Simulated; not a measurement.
# ThMg2 (MgCu2 type): zero-pressure volume and bulk modulus with r²SCAN + D3(BJ)-ATM

Aim: take the cell of ThMg2 (MgCu2 type) to zero pressure with r²SCAN + D3(BJ)-ATM, then fit an equation of state.

Method: DFT r²SCAN + D3(BJ)-ATM, scalar-relativistic, plane waves, PAW.

1 further run of the same task is left out (it didn't finish).

**1. The system as given**

The structure is cubic, space group Fd-3m (No. 227). Conventional cell: a = 8.570 Å, b = 8.570 Å, c = 8.570 Å, α = 90.00°, β = 90.00°, γ = 90.00°. Th (site symmetry -43m) is surrounded by 12 Mg at 3.55 Å and 4 Th at 3.71 Å. Mg (site symmetry -3m) is surrounded by 6 Mg at 3.03 Å.

As a file:

```
CELL_PARAMETERS angstrom
0.00000 4.28500 4.28500
4.28500 0.00000 4.28500
4.28500 4.28500 0.00000
ATOMIC_POSITIONS crystal
Th 0.75000 0.75000 0.75000
Th 0.50000 0.50000 0.50000
Mg 0.12500 0.12500 0.12500
Mg 0.62500 0.12500 0.12500
Mg 0.12500 0.62500 0.12500
Mg 0.12500 0.12500 0.62500
```

An earlier run on this cell at PBE gave -0.22 GPa at 26.226 Å³/atom (6×6×6 mesh), a metal on this mesh.

**2. At the given cell**

The input, input.yaml:

```yaml
crystal:
  lattice:
    - [0.0, 4.2849972928, 4.2849972928]
    - [4.2849972928, 0.0, 4.2849972928]
    - [4.2849972928, 4.2849972928, 0.0]
  atoms:
    - { symbol: Th, position: [0.75, 0.75, 0.75] }
    - { symbol: Th, position: [0.5, 0.5, 0.5] }
    - { symbol: Mg, position: [0.125, 0.125, 0.125] }
    - { symbol: Mg, position: [0.625, 0.125, 0.125] }
    - { symbol: Mg, position: [0.125, 0.625, 0.125] }
    - { symbol: Mg, position: [0.125, 0.125, 0.625] }
basis:
  ecutwfc: 500
  ecutrho_ratio: 4
kpoints:
  mp_grid: { grid: [6, 6, 6] }
hamiltonian:
  xc: r2scan
  dispersion: d3bjatm
scf:
  occupations: { method: gaussian, width: 0.05 }
output:
  forces: true
  stress: true
  eigenvalues: true
```

Launch:

```sh
> dft run input.yaml --threads 8 --pin off --max-ram 12288MiB --backend cpu --events-out ev --progress --plain --runs-dir out
```

Output, cut to the lines that bear on the results:

```text
Warning: RAYON_NUM_THREADS=8 ignored (pool sized by the plan → 8); use --threads N
[...]
Pseudopotentials: kind: paw
Pseudopotential: Th, paw, valence charge 12, recommended cutoff 500 eV (meta_gga), Th.paw
Pseudopotential: Mg, paw, valence charge 10, recommended cutoff 500 eV (meta_gga), Mg.paw
Functional definition: r2SCAN
[...]
Crystal: 6 atoms, lattice volume = 157.355 Å³
Basis set: ecut = 500 eV, 4015 PW (Γ), exchange–correlation on 180×180×180 points (64 copies of the dense FFT grid, shifted against one another)
Bands: 39, of which v1, the nominal top of the filled ones, is band 32 counted from 1 (31 counted from 0)
Symmetry: 48 space group operations
Space group: Fd-3m (ITA 227), of the structure as read, at distance tolerance 5.4e-5 Å
k-points: 16 of 216
[...]
SCF iter   1: F=—  HF=-34195.585959 eV  |F-HF|=—  |Δ(HF+E_count)|=         —  Δρ=8.12e-3  dr2=1.54e-1  dr2_τ=1.07e-2  ethr=1.77e-3  ⟨swp⟩=10.3  Hψ=2925  notcnv=0
[...]
SCF iter   8: F=-34195.632805 eV  HF=-34195.632805 eV  |F-HF|=9.49e-9  |Δ(HF+E_count)|=   1.76e-8  Δρ=2.99e-6  dr2=3.59e-8  dr2_τ=2.04e-10  ethr=1.56e-10  ⟨swp⟩=14.6  Hψ=2888  notcnv=0
[...]
SCF converged after 8 iterations
Free energy (F): -34195.632805 eV
[...]
E sigma→0 (E₀):  -34195.627630 eV
Entropy (-TS):   -0.010349 eV (-1.725 meV/atom)
Fermi energy:    9.593344 eV
[...]
--- Forces (eV/Å), atoms counted from 1 ---
  atom   1  Th     0.00000000     0.00000000    -0.00000000
  atom   2  Th    -0.00000000     0.00000000    -0.00000000
  atom   3  Mg     0.00000000    -0.00000000     0.00000000
  atom   4  Mg     0.00000000    -0.00000000     0.00000000
  atom   5  Mg     0.00000000     0.00000000     0.00000000
  atom   6  Mg     0.00000000    -0.00000000    -0.00000000
[...]
--- Stress (GPa, compression-positive) ---
       -1.067564       0.000000       0.000000
       -0.000000      -1.067564       0.000000
       -0.000000       0.000000      -1.067564
  P = ⅓ Tr σ = -1.0676 GPa (-10.676 kbar)
--- Band table (eV; the first three rows and the last of 16) ---
[...]
```

Wall time 2 s (8 threads of Arm Neoverse V2, shared host); peak memory 1 GiB.

Result: volume 26.226 Å³/atom, pressure -1.07 GPa, no gap.

**3. Stepping to 26.039 Å³/atom**

input.yaml: that of step 2 with these lines changed.

```diff
@@ -2,5 +2,5 @@
   lattice:
-    - [0.0, 4.2849972928, 4.2849972928]
-    - [4.2849972928, 0.0, 4.2849972928]
-    - [4.2849972928, 4.2849972928, 0.0]
+    - [0.0, 4.2748075089, 4.2748075089]
+    - [4.2748075089, 0.0, 4.2748075089]
+    - [4.2748075089, 4.2748075089, 0.0]
   atoms:
```

Launch:

```sh
> dft run input.yaml --threads 8 --pin off --max-ram 12288MiB --backend cpu --events-out ev --progress --plain --runs-dir out
```

Output, cut to the lines that bear on the results:

```text
Warning: RAYON_NUM_THREADS=8 ignored (pool sized by the plan → 8); use --threads N
[...]
[... 4 set-up lines as earlier in the session ...]
[...]
Crystal: 6 atoms, lattice volume = 156.235 Å³
Basis set: ecut = 500 eV, 3839 PW (Γ), exchange–correlation on 180×180×180 points (64 copies of the dense FFT grid, shifted against one another)
Bands: 39, of which v1, the nominal top of the filled ones, is band 32 counted from 1 (31 counted from 0)
[... 2 set-up lines as earlier in the session ...]
k-points: 16 of 216
[...]
SCF iter   1: F=—  HF=-34195.591442 eV  |F-HF|=—  |Δ(HF+E_count)|=         —  Δρ=8.18e-3  dr2=1.55e-1  dr2_τ=1.07e-2  ethr=1.77e-3  ⟨swp⟩=10.1  Hψ=2895  notcnv=0
[...]
SCF iter   8: F=-34195.639020 eV  HF=-34195.639020 eV  |F-HF|=9.44e-9  |Δ(HF+E_count)|=   1.50e-8  Δρ=2.98e-6  dr2=3.57e-8  dr2_τ=1.92e-10  ethr=1.56e-10  ⟨swp⟩=14.8  Hψ=2914  notcnv=0
[...]
SCF converged after 8 iterations
Free energy (F): -34195.639020 eV
[...]
E sigma→0 (E₀):  -34195.633864 eV
Entropy (-TS):   -0.010312 eV (-1.719 meV/atom)
Fermi energy:    9.677826 eV
[...]
--- Forces (eV/Å), atoms counted from 1 ---
  atom   1  Th    -0.00000000     0.00000000    -0.00000000
  atom   2  Th    -0.00000000     0.00000000     0.00000000
  atom   3  Mg     0.00000000     0.00000000     0.00000000
  atom   4  Mg     0.00000000    -0.00000000    -0.00000000
  atom   5  Mg     0.00000000    -0.00000000     0.00000000
  atom   6  Mg     0.00000000     0.00000000    -0.00000000
[...]
--- Stress (GPa, compression-positive) ---
       -0.706416       0.000000       0.000000
       -0.000000      -0.706416      -0.000000
       -0.000000       0.000000      -0.706416
  P = ⅓ Tr σ = -0.7064 GPa (-7.064 kbar)
--- Band table (eV; the first three rows and the last of 16) ---
[...]
```

Run time: 1.9 s. Hardware: 8 threads of Arm Neoverse V2, shared host; peak memory 1 GiB.

Result: volume 26.039 Å³/atom, pressure -0.71 GPa, a metal on this mesh.

**4. Stepping to 25.694 Å³/atom**

input.yaml: that of step 3 with these lines changed.

```diff
@@ -2,5 +2,5 @@
   lattice:
-    - [0.0, 4.2748075089, 4.2748075089]
-    - [4.2748075089, 0.0, 4.2748075089]
-    - [4.2748075089, 4.2748075089, 0.0]
+    - [0.0, 4.2558405849, 4.2558405849]
+    - [4.2558405849, 0.0, 4.2558405849]
+    - [4.2558405849, 4.2558405849, 0.0]
   atoms:
```

Launch:

```sh
> dft run input.yaml --threads 8 --pin off --max-ram 12288MiB --backend cpu --events-out ev --progress --plain --runs-dir out
```

Output, cut to the lines that bear on the results:

```text
Warning: RAYON_NUM_THREADS=8 ignored (pool sized by the plan → 8); use --threads N
[...]
[... 4 set-up lines as earlier in the session ...]
[...]
Crystal: 6 atoms, lattice volume = 154.165 Å³
Basis set: ecut = 500 eV, 3839 PW (Γ), exchange–correlation on 180×180×180 points (64 copies of the dense FFT grid, shifted against one another)
Bands: 39, of which v1, the nominal top of the filled ones, is band 32 counted from 1 (31 counted from 0)
[... 2 set-up lines as earlier in the session ...]
k-points: 16 of 216
[...]
SCF iter   1: F=—  HF=-34195.594842 eV  |F-HF|=—  |Δ(HF+E_count)|=         —  Δρ=8.27e-3  dr2=1.57e-1  dr2_τ=1.07e-2  ethr=1.77e-3  ⟨swp⟩=10.2  Hψ=2904  notcnv=0
[...]
SCF iter   8: F=-34195.643645 eV  HF=-34195.643645 eV  |F-HF|=9.79e-9  |Δ(HF+E_count)|=   1.09e-8  Δρ=2.94e-6  dr2=3.51e-8  dr2_τ=1.87e-10  ethr=1.56e-10  ⟨swp⟩=14.6  Hψ=2829  notcnv=0
[...]
SCF converged after 8 iterations
Free energy (F): -34195.643645 eV
[...]
E sigma→0 (E₀):  -34195.638491 eV
Entropy (-TS):   -0.010307 eV (-1.718 meV/atom)
Fermi energy:    9.837195 eV
[...]
--- Forces (eV/Å), atoms counted from 1 ---
  atom   1  Th     0.00000000    -0.00000000     0.00000000
  atom   2  Th    -0.00000000    -0.00000000     0.00000000
  atom   3  Mg     0.00000000     0.00000000     0.00000000
  atom   4  Mg     0.00000000    -0.00000000     0.00000000
  atom   5  Mg     0.00000000    -0.00000000    -0.00000000
  atom   6  Mg     0.00000000    -0.00000000    -0.00000000
[...]
--- Stress (GPa, compression-positive) ---
       -0.006325       0.000000       0.000000
        0.000000      -0.006325      -0.000000
        0.000000       0.000000      -0.006325
  P = ⅓ Tr σ = -0.0063 GPa (-0.063 kbar)
--- Band table (eV; the first three rows and the last of 16) ---
[...]
```

Wall time 1.9 s (8 threads of Arm Neoverse V2, shared host); peak memory 1 GiB.

Result: volume 25.694 Å³/atom, pressure -0.01 GPa, metallic.

**5. Volume × 0.98 of the new zero**

input.yaml: that of step 4 with these lines changed.

```diff
@@ -2,5 +2,5 @@
   lattice:
-    - [0.0, 4.2558405849, 4.2558405849]
-    - [4.2558405849, 0.0, 4.2558405849]
-    - [4.2558405849, 4.2558405849, 0.0]
+    - [0.0, 4.2272770358, 4.2272770358]
+    - [4.2272770358, 0.0, 4.2272770358]
+    - [4.2272770358, 4.2272770358, 0.0]
   atoms:
```

Launch:

```sh
> dft run input.yaml --threads 8 --pin off --max-ram 12288MiB --backend cpu --events-out ev --progress --plain --runs-dir out
```

Output, cut to the lines that bear on the results:

```text
Warning: RAYON_NUM_THREADS=8 ignored (pool sized by the plan → 8); use --threads N
[...]
[... 4 set-up lines as earlier in the session ...]
[...]
Crystal: 6 atoms, lattice volume = 151.082 Å³
Basis set: ecut = 500 eV, 3839 PW (Γ), exchange–correlation on 180×180×180 points (64 copies of the dense FFT grid, shifted against one another)
Bands: 39, of which v1, the nominal top of the filled ones, is band 32 counted from 1 (31 counted from 0)
[... 1 set-up line as earlier in the session ...]
Space group: Fd-3m (ITA 227), of the structure as read, at distance tolerance 5.3e-5 Å
k-points: 16 of 216
[...]
SCF iter   1: F=—  HF=-34195.582497 eV  |F-HF|=—  |Δ(HF+E_count)|=         —  Δρ=8.41e-3  dr2=1.59e-1  dr2_τ=1.07e-2  ethr=1.77e-3  ⟨swp⟩=10.1  Hψ=2879  notcnv=0
[...]
SCF iter   8: F=-34195.633097 eV  HF=-34195.633097 eV  |F-HF|=7.62e-9  |Δ(HF+E_count)|=   8.53e-9  Δρ=2.68e-6  dr2=2.78e-8  dr2_τ=1.65e-10  ethr=1.56e-10  ⟨swp⟩=4.4  Hψ=1900  notcnv=0
[...]
SCF converged after 8 iterations
Free energy (F): -34195.633097 eV
[...]
E sigma→0 (E₀):  -34195.627836 eV
Entropy (-TS):   -0.010522 eV (-1.754 meV/atom)
Fermi energy:    10.082384 eV
[...]
--- Forces (eV/Å), atoms counted from 1 ---
  atom   1  Th     0.00000000    -0.00000000    -0.00000000
  atom   2  Th     0.00000000    -0.00000000     0.00000000
  atom   3  Mg     0.00000000     0.00000000    -0.00000000
  atom   4  Mg     0.00000000    -0.00000000    -0.00000000
  atom   5  Mg     0.00000000    -0.00000000     0.00000000
  atom   6  Mg     0.00000000    -0.00000000    -0.00000000
[...]
--- Stress (GPa, compression-positive) ---
        1.119197      -0.000000      -0.000000
       -0.000000       1.119197       0.000000
       -0.000000      -0.000000       1.119197
  P = ⅓ Tr σ = 1.1192 GPa (11.192 kbar)
--- Band table (eV; the first three rows and the last of 16) ---
[...]
```

Wall time 2 s (8 threads of Arm Neoverse V2, shared host); peak memory 1 GiB.

This gives: volume 25.180 Å³/atom, pressure 1.12 GPa, no gap.

**6. Volume × 1.02 of the new zero**

input.yaml: that of step 5 with these lines changed.

```diff
@@ -2,5 +2,5 @@
   lattice:
-    - [0.0, 4.2272770358, 4.2272770358]
-    - [4.2272770358, 0.0, 4.2272770358]
-    - [4.2272770358, 4.2272770358, 0.0]
+    - [0.0, 4.284025781, 4.284025781]
+    - [4.284025781, 0.0, 4.284025781]
+    - [4.284025781, 4.284025781, 0.0]
   atoms:
```

Launch:

```sh
> dft run input.yaml --threads 8 --pin off --max-ram 12288MiB --backend cpu --events-out ev --progress --plain --runs-dir out
```

Output, cut to the lines that bear on the results:

```text
Warning: RAYON_NUM_THREADS=8 ignored (pool sized by the plan → 8); use --threads N
[...]
[... 4 set-up lines as earlier in the session ...]
[...]
Crystal: 6 atoms, lattice volume = 157.248 Å³
Basis set: ecut = 500 eV, 4015 PW (Γ), exchange–correlation on 180×180×180 points (64 copies of the dense FFT grid, shifted against one another)
Bands: 39, of which v1, the nominal top of the filled ones, is band 32 counted from 1 (31 counted from 0)
[... 2 set-up lines as earlier in the session ...]
k-points: 16 of 216
[...]
SCF iter   1: F=—  HF=-34195.586533 eV  |F-HF|=—  |Δ(HF+E_count)|=         —  Δρ=8.13e-3  dr2=1.54e-1  dr2_τ=1.07e-2  ethr=1.77e-3  ⟨swp⟩=10.2  Hψ=2913  notcnv=0
[...]
SCF iter   8: F=-34195.633506 eV  HF=-34195.633506 eV  |F-HF|=9.03e-9  |Δ(HF+E_count)|=   1.74e-8  Δρ=2.97e-6  dr2=3.48e-8  dr2_τ=2.03e-10  ethr=1.56e-10  ⟨swp⟩=14.7  Hψ=2898  notcnv=0
[...]
SCF converged after 8 iterations
Free energy (F): -34195.633506 eV
[...]
E sigma→0 (E₀):  -34195.628333 eV
Entropy (-TS):   -0.010345 eV (-1.724 meV/atom)
Fermi energy:    9.601364 eV
[...]
--- Forces (eV/Å), atoms counted from 1 ---
  atom   1  Th     0.00000000    -0.00000000     0.00000000
  atom   2  Th     0.00000000     0.00000000     0.00000000
  atom   3  Mg     0.00000000     0.00000000    -0.00000000
  atom   4  Mg     0.00000000    -0.00000000     0.00000000
  atom   5  Mg     0.00000000    -0.00000000    -0.00000000
  atom   6  Mg     0.00000000    -0.00000000    -0.00000000
[...]
--- Stress (GPa, compression-positive) ---
       -1.033586       0.000000       0.000000
       -0.000000      -1.033586      -0.000000
        0.000000      -0.000000      -1.033586
  P = ⅓ Tr σ = -1.0336 GPa (-10.336 kbar)
--- Band table (eV; the first three rows and the last of 16) ---
[...]
```

Wall time 2 s (8 threads of Arm Neoverse V2, shared host); peak memory 1 GiB.

Result: volume 26.208 Å³/atom, pressure -1.03 GPa, no gap.

**7. Volume × 1.04 of the new zero**

input.yaml: that of step 6 with these lines changed.

```diff
@@ -2,5 +2,5 @@
   lattice:
-    - [0.0, 4.284025781, 4.284025781]
-    - [4.284025781, 0.0, 4.284025781]
-    - [4.284025781, 4.284025781, 0.0]
+    - [0.0, 4.3118449098, 4.3118449098]
+    - [4.3118449098, 0.0, 4.3118449098]
+    - [4.3118449098, 4.3118449098, 0.0]
   atoms:
```

Launch:

```sh
> dft run input.yaml --threads 8 --pin off --max-ram 12288MiB --backend cpu --events-out ev --progress --plain --runs-dir out
```

Output, cut to the lines that bear on the results:

```text
Warning: RAYON_NUM_THREADS=8 ignored (pool sized by the plan → 8); use --threads N
[...]
[... 4 set-up lines as earlier in the session ...]
[...]
Crystal: 6 atoms, lattice volume = 160.332 Å³
Basis set: ecut = 500 eV, 4015 PW (Γ), exchange–correlation on 180×180×180 points (64 copies of the dense FFT grid, shifted against one another)
Bands: 39, of which v1, the nominal top of the filled ones, is band 32 counted from 1 (31 counted from 0)
[... 2 set-up lines as earlier in the session ...]
k-points: 16 of 216
[...]
SCF iter   1: F=—  HF=-34195.559064 eV  |F-HF|=—  |Δ(HF+E_count)|=         —  Δρ=7.98e-3  dr2=1.51e-1  dr2_τ=1.07e-2  ethr=1.77e-3  ⟨swp⟩=10.4  Hψ=2937  notcnv=0
[...]
SCF iter   8: F=-34195.604454 eV  HF=-34195.604454 eV  |F-HF|=9.07e-9  |Δ(HF+E_count)|=   3.03e-8  Δρ=2.99e-6  dr2=3.55e-8  dr2_τ=2.12e-10  ethr=1.56e-10  ⟨swp⟩=14.5  Hψ=3007  notcnv=0
[...]
SCF converged after 8 iterations
Free energy (F): -34195.604454 eV
[...]
E sigma→0 (E₀):  -34195.599187 eV
Entropy (-TS):   -0.010534 eV (-1.756 meV/atom)
Fermi energy:    9.374531 eV
[...]
--- Forces (eV/Å), atoms counted from 1 ---
  atom   1  Th    -0.00000000     0.00000000     0.00000000
  atom   2  Th     0.00000000     0.00000000    -0.00000000
  atom   3  Mg     0.00000000    -0.00000000     0.00000000
  atom   4  Mg     0.00000000    -0.00000000     0.00000000
  atom   5  Mg     0.00000000    -0.00000000     0.00000000
  atom   6  Mg     0.00000000    -0.00000000     0.00000000
[...]
--- Stress (GPa, compression-positive) ---
       -1.970470      -0.000000       0.000000
       -0.000000      -1.970470       0.000000
       -0.000000      -0.000000      -1.970470
  P = ⅓ Tr σ = -1.9705 GPa (-19.705 kbar)
--- Band table (eV; the first three rows and the last of 16) ---
[...]
```

It took 2 s on 8 threads of Arm Neoverse V2, shared host; peak memory 1 GiB.

Result: volume 26.722 Å³/atom, pressure -1.97 GPa, metallic.

**8. Volume × 1.06 of the new zero**

input.yaml: that of step 7 with these lines changed.

```diff
@@ -2,5 +2,5 @@
   lattice:
-    - [0.0, 4.3118449098, 4.3118449098]
-    - [4.3118449098, 0.0, 4.3118449098]
-    - [4.3118449098, 4.3118449098, 0.0]
+    - [0.0, 4.3393096305, 4.3393096305]
+    - [4.3393096305, 0.0, 4.3393096305]
+    - [4.3393096305, 4.3393096305, 0.0]
   atoms:
```

Launch:

```sh
> dft run input.yaml --threads 8 --pin off --max-ram 12288MiB --backend cpu --events-out ev --progress --plain --runs-dir out
```

Output, cut to the lines that bear on the results:

```text
Warning: RAYON_NUM_THREADS=8 ignored (pool sized by the plan → 8); use --threads N
[...]
[... 4 set-up lines as earlier in the session ...]
[...]
Crystal: 6 atoms, lattice volume = 163.415 Å³
Basis set: ecut = 500 eV, 4111 PW (Γ), exchange–correlation on 180×180×180 points (64 copies of the dense FFT grid, shifted against one another)
Bands: 39, of which v1, the nominal top of the filled ones, is band 32 counted from 1 (31 counted from 0)
[... 1 set-up line as earlier in the session ...]
Space group: Fd-3m (ITA 227), of the structure as read, at distance tolerance 5.5e-5 Å
k-points: 16 of 216
[...]
SCF iter   1: F=—  HF=-34195.514375 eV  |F-HF|=—  |Δ(HF+E_count)|=         —  Δρ=7.85e-3  dr2=1.47e-1  dr2_τ=1.07e-2  ethr=1.77e-3  ⟨swp⟩=10.4  Hψ=2947  notcnv=0
[...]
SCF iter   8: F=-34195.558200 eV  HF=-34195.558200 eV  |F-HF|=5.22e-9  |Δ(HF+E_count)|=   4.66e-8  Δρ=2.56e-6  dr2=2.22e-8  dr2_τ=2.21e-10  ethr=1.56e-10  ⟨swp⟩=14.2  Hψ=3045  notcnv=0
[...]
SCF converged after 8 iterations
Free energy (F): -34195.558200 eV
[...]
E sigma→0 (E₀):  -34195.552789 eV
Entropy (-TS):   -0.010823 eV (-1.804 meV/atom)
Fermi energy:    9.156299 eV
[...]
--- Forces (eV/Å), atoms counted from 1 ---
  atom   1  Th    -0.00000000    -0.00000000     0.00000000
  atom   2  Th    -0.00000000    -0.00000000    -0.00000000
  atom   3  Mg     0.00000000     0.00000000     0.00000000
  atom   4  Mg     0.00000000    -0.00000000     0.00000000
  atom   5  Mg     0.00000000    -0.00000000     0.00000000
  atom   6  Mg     0.00000000    -0.00000000     0.00000000
[...]
--- Stress (GPa, compression-positive) ---
       -2.824290       0.000000       0.000000
        0.000000      -2.824290      -0.000000
       -0.000000      -0.000000      -2.824290
  P = ⅓ Tr σ = -2.8243 GPa (-28.243 kbar)
--- Band table (eV; the first three rows and the last of 16) ---
[...]
```

Wall time 2 s (8 threads of Arm Neoverse V2, shared host); peak memory 1.1 GiB.

In short: volume 27.236 Å³/atom, pressure -2.82 GPa, no gap.

**9. Energy and pressure against volume**

Energies have the smearing extrapolated to zero and count from the lowest point.

| volume (Å³/atom) | energy (meV/atom) | pressure (GPa) |
| --- | --- | --- |
| 25.180 | 1.78 | 1.12 |
| 25.694 | 0.00 | -0.01 |
| 26.208 | 1.69 | -1.03 |
| 26.722 | 6.55 | -1.97 |
| 27.236 | 14.28 | -2.82 |

volume (Å³/atom), energy (meV/atom) and a bar:
```
    25.18        1.8 ####
    25.69        0.0 
    26.21        1.7 ####
    26.72        6.6 ##############
    27.24       14.3 ##############################
```

**10. What came out**

```
         quantity           value
               V0  25.692 Å³/atom
               B0          54 GPa
  gap on the mesh    none (metal)
dispersion energy   -154 meV/atom
      time in all            14 s
```

In words: r²SCAN + D3(BJ)-ATM puts the minimum at 25.69 Å³/atom, -2.0 % from the cell given, which stood at -0.2 GPa under PBE, with a bulk modulus of 54 GPa. Spin–orbit coupling is left out, though the cell holds Th; in elements this heavy it can shift levels and gaps by tenths of an eV.
